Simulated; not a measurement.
A relaxed cell of Al₆NiPt₅ is given with its symmetry left out. The cell was found from a structure generator's guess, not taken from experiment.

Computed with an electronic-structure code, DFT PBE, scalar-relativistic, plane waves, PAW. Cutoff 420 eV, Γ-centred mesh, Gaussian smearing, no spin polarisation.

```cif
data_structure
_symmetry_space_group_name_H-M 'P 1'
_symmetry_Int_Tables_number 1
_cell_length_a 3.0630
_cell_length_b 3.0630
_cell_length_c 18.3333
_cell_angle_alpha 90.000
_cell_angle_beta 90.000
_cell_angle_gamma 90.000
_cell_volume 172.00
loop_
_atom_site_label
_atom_site_type_symbol
_atom_site_fract_x
_atom_site_fract_y
_atom_site_fract_z
_atom_site_occupancy
Al1 Al 0.50000 0.50000 0.75633 1
Al2 Al 0.50000 0.50000 0.92600 1
Al3 Al 0.50000 0.50000 0.07400 1
Al4 Al 0.50000 0.50000 0.24367 1
Al5 Al 0.50000 0.50000 0.41442 1
Al6 Al 0.50000 0.50000 0.58558 1
Ni1 Ni 0.00000 0.00000 0.00000 1
Pt1 Pt 0.00000 0.00000 0.67191 1
Pt2 Pt 0.00000 0.00000 0.84165 1
Pt3 Pt 0.00000 0.00000 0.15835 1
Pt4 Pt 0.00000 0.00000 0.32809 1
Pt5 Pt 0.00000 0.00000 0.50000 1
```

Energies over the elements count from the elements' standard structures at the same level, with no fitted energy shifts.

(1) Find its symmetry and describe it.

(2) How far does it lie from the elements in energy?

(3) Is it a metal?

Answers

(1) P4/mmm (No. 123). Conventional cell: a = 3.063 Å, c = 18.333 Å. Around Al on its first site lie 8 Pt at 2.66–2.67 Å and 6 Al at 3.06–3.13 Å; Al on its second site is surrounded by 4 Ni at 2.56 Å, 4 Pt at 2.66 Å, 1 Al at 2.71 Å and 5 Al at 3.06–3.11 Å; Ni has 8 Al at 2.56 Å, 2 Pt at 2.90 Å and 4 Ni at 3.06 Å; Pt on a site of symmetry 4mm has 8 Al at 2.66–2.68 Å and 6 Pt at 3.06–3.15 Å; 3 more sites not described.

(2) −0.87 eV/atom. A negative formation energy is needed for stability but isn't enough: competing phases decide.

(3) Yes, bands cross the Fermi level on the 12×12×2 mesh.

The last run used a 12×12×2 mesh (in the run's order of axes) for its 12-atom cell and Gaussian smearing of 0.10 eV. These runs have no spin–orbit coupling, which can matter for Pt. Trial moments died out on the coarse mesh, so the last step has no spin; another magnetic start might hold. A structure relaxed within its symmetry needn't be a true minimum.

Wall times with 12 atoms in the input, where recorded: PBE single point, 13 s; PBE cell relaxation (2 runs), 75 to 93 s each. They ran on 4 threads of Arm Neoverse V1. Launch command: `dft run input.yaml --threads 4 --pin off --max-ram 8192MiB --backend cpu --events-out ev --progress --plain --runs-dir out`. Each time covers all that its run computed. The hosts were shared, and the program was a development build.
